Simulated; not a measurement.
## Relaxing an invented Be2CoO3 structure

Computed with DFT PBE, scalar-relativistic, plane waves, PAW. Cutoff 420 eV, Gaussian smearing, Γ-centred meshes. Cell and atoms relax first on a coarse mesh, the cell is then made exact in the group found at 0.06 to 0.08 Å, and last on a converged mesh; the steps can't lower the symmetry of their start. Collinear spin, starting moments Co 3.0 μB.

The guess for Be2CoO3 is an ordering in P3m1 (No. 156): Be/Co share the Mn sites of a database cell of MnS (zinc blende type). Its size is a rough estimate.

```cif
data_structure
_symmetry_space_group_name_H-M 'P 1'
_symmetry_Int_Tables_number 1
_cell_length_a 2.9075
_cell_length_b 2.9075
_cell_length_c 7.1220
_cell_angle_alpha 90.000
_cell_angle_beta 90.000
_cell_angle_gamma 120.000
_cell_volume 52.14
loop_
_atom_site_label
_atom_site_type_symbol
_atom_site_fract_x
_atom_site_fract_y
_atom_site_fract_z
_atom_site_occupancy
Be1 Be 0.00000 0.00000 0.00000 1
Be2 Be 0.66667 0.33333 0.33333 1
Co1 Co 0.33333 0.66667 0.66667 1
O1 O 0.66667 0.33333 0.08333 1
O2 O 0.33333 0.66667 0.41667 1
O3 O 0.00000 0.00000 0.75000 1
```

Energies over the elements count from the elements' standard structures at the same level (O₂ as a molecule), with no fitted energy shifts.

Task: What does it relax into?

Result: The symmetry stays P3m1 (No. 156). The volume per atom shrinks by 7.3 %, from 8.7 to 8.1 Å³. The shortest distance goes from 1.78 Å (Be–O and Co–O) to 1.63 Å (Be–O). The ratio c/a of the conventional cell changes by a factor of 1.12. Conventional cell: a = 2.732 Å, c = 7.479 Å. Be on its first site is surrounded by 4 O at 1.63–1.67 Å; Be on its second site has 4 O at 1.66 Å; around Co lie 4 O at 1.95–1.97 Å; O on its first site has 4 Be at 1.66–1.67 Å; O on its second site is surrounded by 3 Be at 1.66 Å and 1 Co at 1.97 Å; 1 more site not described.

```xyz
6
Lattice="2.7324 0.0000 0.0000 -1.3662 2.3663 0.0000 0.0000 0.0000 7.4793" Properties=species:S:1:pos:R:3 pbc="T T T"
Be    0.0000    0.0000    0.1340
Be    1.3662    0.7888    2.3388
Co    0.0000    1.5775    4.8304
O     1.3662    0.7888    0.6825
O     0.0000    1.5775    2.8607
O     0.0000    0.0000    5.9820
```

Task: Give its energy and gap.

Result:

| Quantity | Value |
| --- | --- |
| Energy over the elements | −1.98 eV/atom |
| Gap on the 12×12×4 mesh of the 6-atom cell | 0 eV (a metal) |
| Net moment per atom | 0.46 μB |
| Moment by site | Co 2.3; O 0.3 μB |

It lies below the elements, which doesn't yet make it stable against other compounds or structures.

The last run used collinear spin and Gaussian smearing of 0.10 eV. In such compounds of Co a zero gap at this level may well be an artefact, since no Hubbard U is applied. The magnetic state reached may not be the lowest. Symmetry constrained the relaxation, so the result can be a saddle point. Site moments count only spheres around the atoms; the net moment includes the space between them.

Timing: of two of the runs behind this (PBE cell relaxation; inputs of 6 atoms), the shorter took 42 s of wall time and the longer 2 min, on one thread of Intel Xeon Platinum 8375C (Ice Lake). Launch command: `dft run input.yaml --threads 1 --pin off --max-ram 2560MiB --backend cpu --events-out ev --progress --plain --runs-dir out`. The hosts were shared, and the program was a development build.
